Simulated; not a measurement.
The calculation used DFT PBE, scalar-relativistic, plane waves, PAW. All cells share a 420 eV cutoff and Γ-centred k meshes spaced at most about 0.3 Å⁻¹ (about 0.25 or finer for metals, 2π included). Spin is collinear in cells that carry moments; the others ran without spin or lost their moments.

All energies are static (0 K, no zero-point motion).

Two relaxed structures of Cs2Ca2Y3N2:

A. (no moments)

```
Cs Ca Y N
1.0
     7.23066    0.00000    0.00000
    -3.61533    6.26194    0.00000
     0.00000    0.00000    8.03916
Cs Ca Y N
2 2 3 2
Direct
  0.33333 0.66667 0.57805
  0.66667 0.33333 0.57805
  0.00000 0.00000 0.86008
  0.00000 0.00000 0.30334
  0.50000 0.00000 0.05352
  0.00000 0.50000 0.05352
  0.50000 0.50000 0.05352
  0.33333 0.66667 0.96436
  0.66667 0.33333 0.96436
```

B. (parallel moments up to 0.5 μB)

```
Cs Ca Y N
1.0
     3.67034    0.00000    0.00000
    -1.83517    3.17861    0.00000
     0.00000    0.00000   24.12355
Cs Ca Y N
2 2 3 2
Direct
  0.33333 0.66667 0.65359
  0.66667 0.33333 0.34641
  0.33333 0.66667 0.93000
  0.66667 0.33333 0.07000
  0.33333 0.66667 0.17896
  0.66667 0.33333 0.82104
  0.00000 0.00000 0.50000
  0.00000 0.00000 0.13680
  0.00000 0.00000 0.86320
```

Question: Which would you expect to be lower, and how large is the difference?

Answer: B is lower, by 20 meV/atom. A has space group P6mm (No. 183), 40.4 Å³/atom and no gap on its mesh; B has space group P-3m1 (No. 164), 31.3 Å³/atom and no gap. Counting Ca, Cs or Y atoms around N (for each partner element, those within 1.25 times its shortest distance or 1.15 times the sum of covalent radii, where it is the nearest in units of that sum or under 1.3; a plus sign parts groups by distance over the sum of covalent radii), A has N 3+1 and B has N 3+3. Their magnetic states differ too, which can make part of the margin. The denser one is the lower, and pressure would at first widen the difference. In A, Cs is surrounded by 1 N at 3.11 Å, 3 Cs at 4.17 Å, 3 Y at 4.36 Å, 3 Y at 4.71 Å and 6 Ca at 4.72–4.75 Å; around Ca on its first site lie 1 Ca at 3.56 Å and 6 Y at 3.94 Å; Y has 2 N at 2.21 Å, 4 Y at 3.62 Å, 4 Ca at 3.94–4.14 Å, 2 Cs at 4.36 Å and 2 Cs at 4.71 Å; N has 3 Y at 2.21 Å and 1 Cs at 3.11 Å; 1 more site not described. In B, Cs has 6 Cs at 3.67 Å, 3 Y at 4.27 Å and 3 Y at 4.56 Å; Ca has 3 N at 2.66 Å, 3 Y at 3.38 Å and 6 Ca at 3.67 Å; Y on a site of symmetry 3m is surrounded by 3 N at 2.35 Å, 3 Ca at 3.38 Å, 6 Y at 3.67 Å, 3 N at 4.36 Å and 3 Cs at 4.56 Å; N is surrounded by 3 Y at 2.35 Å and 3 Ca at 2.66 Å; 1 more site not described. Both come from invented guesses. The lowest form computed isn't among them: it has space group P-3m1 (No. 164), 31.5 Å³/atom and lies 144 meV/atom below the best shown.

The k mesh leaves some 4 meV/atom of noise in the energy of each metallic cell. A magnetic state wasn't ruled out in cells without spin, among them P6mm. The magnetic state reached may not be the lowest. Cells relaxed within their symmetry can be saddle points. Some types were kept out of the candidates beforehand, so the set may lack a known form.
